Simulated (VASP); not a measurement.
System: LaN (rock salt type, first atom moved by 0.06 Å along [111]), 2 atoms in the cell.

The calculation used VASP, HSE06, plane waves, standard recommended PAW potentials.

Cutoff 400 eV; orbitals from an earlier step on the same cell; potentials La N; PREC = Normal; HFSCREEN = 0.208; HFRCUT = 0; PRECFOCK = Normal; k-mesh 4×4×4 Γ-centred; Fermi–Dirac smearing of 0.05 eV; no spin polarisation; no spin–orbit coupling.

```xyz
2
Lattice="0.0000 2.6600 2.6600 2.6600 0.0000 2.6600 2.6600 2.6600 0.0000" Properties=species:S:1:pos:R:3:forces:R:3 pbc="T T T" pressure_GPa=-4.40
La    0.0346    0.0346    0.0346    0.1277    0.1277    0.1277
N     2.6600    2.6600    2.6600   -0.1277   -0.1277   -0.1277
```

Forces are in eV/Å.

```
Largest force        : 0.221 eV/Å on La1 and N2
Free energy TOTEN    : -18.0461 eV
Energy (σ→0)         : -18.0461 eV
Smearing term TS     : 0.0 meV/atom
Gap on the mesh      : 0.95 eV
Valence electrons    : 16
Irreducible k-points : 13
```

VASP prints the stress at a fixed plane-wave basis, so it holds the Pulay stress of this cutoff.

Where the force pushes the moved atom further off its site, the soft mode may be real or faked by the k-mesh. A gap read on the mesh is an upper bound of this method's gap, since the mesh can miss a band edge. The k-mesh is modest, so these values aren't fully converged in k. Spin–orbit coupling is left out; with heavy elements it can shift the gap and split levels by tenths of an eV. At or near VASP's default cutoff a basis error can pull the printed pressure down, by about 1 GPa or less for soft potentials and by 10 GPa or more for hard ones such as O, N and F, so even its sign can be wrong. Potentials made with PBE were used with another functional.

Run time: the VASP run behind this (2 atoms in its input) took 2.3 min (wall time) on one MPI rank (processor not recorded). The command was `vasp_std`. The host was shared with other jobs.
